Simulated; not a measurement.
## Two states of NiCl$_{2}$

```
CELL_PARAMETERS angstrom
5.74053 0.00000 0.00000
0.00000 5.74053 0.00000
0.00000 0.00000 3.77355
ATOMIC_POSITIONS crystal
Ni 0.00000 0.00000 0.00000
Ni 0.50000 0.50000 0.50000
Cl 0.30400 0.30400 0.00000
Cl 0.69600 0.69600 0.00000
Cl 0.80400 0.19600 0.50000
Cl 0.19600 0.80400 0.50000
```

Method: PBE, with U_eff = 6.83 eV on Ni d (all-electron-ortho-atomic projectors); PAW, plane waves to 420 eV, 4×4×6 Γ-centred mesh, fermi-dirac occupations (width 0.1 eV), atoms fixed.

State A: Ni1 up, Ni2 up (collinear spin). State B: Ni1 up, Ni2 down (collinear spin).

Question: Compare the two self-consistent states.

Answer: State B is lower by 9.2 meV an atom at zero smearing.

| state | free energy (meV/atom) | largest moment in a small sphere (μB) | net moment (μB/cell) | gap on mesh (eV) | pressure (GPa) | largest force (eV/Å) |
| --- | --- | --- | --- | --- | --- | --- |
| A | 9.2 | 1.76 | 4.00 | 2.37 | -0.6 | 0.07 |
| B | 0.0 | 1.74 | 0.00 | 2.51 | -0.9 | 0.07 |

Origin: a known structure type with other elements, at an estimated volume, so it need not be a known compound. Caveats: gaps of Fe, Co and Ni magnets come out low on these datasets.

Cost: of two timed runs behind this (inputs of 6 atoms), the shorter took 69 s of wall time and the longer 85 s, on one thread (processor not recorded). The program was a development build.
